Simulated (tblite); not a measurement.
Settings test, tblite on MgZnTe$_{2}$

Simulated with tblite 0.8.0. This is a test of settings. The cell was built from a prototype and was relaxed with r2SCAN in plane waves (unnamed code). It may be hypothetical. All runs are without spin polarisation.

The symmetry is P-4m2 (No. 115, tetragonal); conventional cell a = 4.433 Å, c = 6.342 Å, 31.15 Å³ an atom. Mg is surrounded by 4 Te at 2.78 Å; Te is surrounded by 2 Zn at 2.67 Å and 2 Mg at 2.78 Å; Zn is surrounded by 4 Te at 2.67 Å.

The base run uses GFN2-xTB on a cluster of 32 atoms.

```python
import json
from ase import Atoms
from ase.build import make_supercell
from ase.units import Bohr, GPa, Hartree
from tblite.interface import Calculator

atoms = Atoms(['Mg', 'Te', 'Zn', 'Te'],
              cell=[[4.43271491, 0.0, 0.0], [0.0, 4.43271491, 0.0], [0.0, 0.0, 6.34199444]],
              scaled_positions=[[0.0, 0.0, 0.0], [0.0, 0.5, 0.2649432], [0.5, 0.5, 0.5], [0.5, 0.0, 0.7350568]],
              pbc=True)
cluster = make_supercell(atoms, [[2, 0, 0], [0, 2, 0], [0, 0, 2]])
calc = Calculator('GFN2-xTB', cluster.numbers, cluster.positions / Bohr, lattice=cluster.cell[:] / Bohr, periodic=cluster.pbc)
calc.set('temperature', 0.02 / Hartree)
calc.set('max-iter', 150)
res = calc.singlepoint()
levels = res.get('orbital-energies') * Hartree
nv = round(res.get('orbital-occupations').sum() / 2)
cells = len(cluster) // len(atoms)
out = {'energy_per_cell': res.get('energy') * Hartree / cells, 'homo': levels[nv - 1], 'lumo': levels[nv],
       'stress': (-res.get('virial') * Hartree / cluster.get_volume() / GPa).tolist(), 'charges': res.get('charges')[:len(atoms)].tolist(), 'electrons': 2 * nv / cells}
json.dump(out, open('results.json', 'w'))
for key, value in out.items():
    print(key, value)
```

Command: `python run.py`. It took 2.1 s on 1 thread of Arm Neoverse V2, with other jobs on the host, peak memory 0.097 GiB.

It converged with a gap of 1.64 eV and a pressure of 3.83 GPa (positive in compression). xTB was fitted to molecules, so gaps, charges and pressures of solids can be far off.

Each further run moved one setting: method (Hamiltonian); mixer-damping (damping of the charge mixer); temperature (electronic temperature in eV); cluster (size of the cluster in conventional cells). Changes are from the base run, which isn't itself converged in every setting; energies of another Hamiltonian, functional, basis or charge aren't compared, and those at a high electronic temperature are mostly its entropy term.

```
                            setting   how it ended  gap change (eV)  energy change (meV/atom)  pressure change (GPa)  time (s)
                 method = IPEA1-xTB      converged             1.07                         –                  -5.16       1.4
                mixer-damping = 0.7      converged             0.00                       0.0                   0.00       2.2
                temperature = 0.001      converged             0.00                       0.0                   0.00       2.3
temperature = 2.0 (poor on purpose)      converged             0.40                   -1807.8                  10.66       2.4
  cluster = 1x1x1 (poor on purpose)  not converged                –                         –                      –      0.85
                    cluster = 3x3x3      converged             0.37                    -237.7                  -1.32        12
```

mixer-damping = 0.7 changes nothing that matters here. temperature = 0.001 changes nothing that matters here. With cluster = 1x1x1 the cycle ended unconverged.

The end of the log, shortened, for cluster = 1x1x1:

```
    142     -7.104857427831  -1.3810710E-02   1.0093855E-01
    143     -7.090674368440   1.4183059E-02   1.1956009E-01
    144     -7.103763141468  -1.3088773E-02   1.0272999E-01
    145     -7.090430530548   1.3332611E-02   1.1986616E-01
    146     -7.102665380947  -1.2234850E-02   1.0450551E-01
    147     -7.090350803016   1.2314578E-02   1.1994092E-01
    148     -7.101528670488  -1.1177867E-02   1.0631951E-01
    149     -7.090411121433   1.1117549E-02   1.1982176E-01
    150     -7.100354456439  -9.9433350E-03   1.0816425E-01
------------------------------------------------------------
 total:                                   0.269 sec
tblite.exceptions.TBLiteRuntimeError: SCF not converged in 150 cycles
```

No spin-orbit coupling is included; it can move band edges with weight on the heavy atoms by tenths of an eV.
